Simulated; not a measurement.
All numbers below come from DFT PBE, scalar-relativistic, plane waves, PAW. All cells share a 420 eV cutoff and Γ-centred k meshes spaced at most about 0.3 Å⁻¹ (about 0.25 or finer for metals, 2π included). No spin polarisation.

Each guess is relaxed in cell and atoms at zero pressure, on a coarse mesh first where it starts far from rest and then on a converged one. The steps can't lower the symmetry of the start, but it can rise. Energies are static (0 K, no zero-point motion).

Two unrelaxed guesses for GeBr:

A.

```
CELL_PARAMETERS angstrom
1.58848 0.91711 5.39448
-1.58848 0.91711 5.39448
0.00000 -1.83422 5.39448
ATOMIC_POSITIONS crystal
Ge 0.00000 0.00000 0.00000
Br 0.50000 0.50000 0.50000
```

B.

```
CELL_PARAMETERS angstrom
3.69102 0.00000 0.00000
0.00000 3.69102 0.00000
0.00000 0.00000 3.69102
ATOMIC_POSITIONS crystal
Ge 0.50000 0.50000 0.50000
Br 0.00000 0.00000 0.00000
```

Question: Which guess leads to the lower structure, and by how much?

Answer: A ends lower, by 142 meV/atom. A: R-3m at 23.6 Å³/atom → R-3m at 24.5 Å³/atom; B: Pm-3m at 25.1 Å³/atom → Pm-3m (caesium chloride type) at 23.6 Å³/atom. Counting Br atoms around Ge (those within 1.25 times the shortest such distance or 1.15 times the sum of covalent radii, 1.27 where that leaves under three; the shortest distance is added where it exceeds 1.18 times the sum of covalent radii), the end of A has Ge 6 from 3.0 Å and the end of B has Ge 8 from 3.1 Å. End of A. Conventional cell: a = 3.559 Å, c = 13.405 Å. Ge has 6 Br at 3.04 Å and 6 Ge at 3.56 Å; around Br lie 6 Ge at 3.04 Å and 6 Br at 3.56 Å. End of B. Conventional cell: a = 3.614 Å. Ge is surrounded by 8 Br at 3.13 Å and 6 Ge at 3.61 Å; Br is surrounded by 8 Ge at 3.13 Å and 6 Br at 3.61 Å.

Ends held by symmetry can be saddle points. Neither end is the lowest form computed: that has the nickel arsenide type, space group P6_3/mmc (No. 194) and lies 46 meV/atom below the better end. Even the lowest of the cells shown lies +0.09 eV/atom against the elements. In R-3m, Pm-3m an odd number of electrons in the primitive cell allows no gap without spin; a larger cell or a magnetic state could open one. Some types were kept out of the candidates beforehand, so the set may lack a known form.
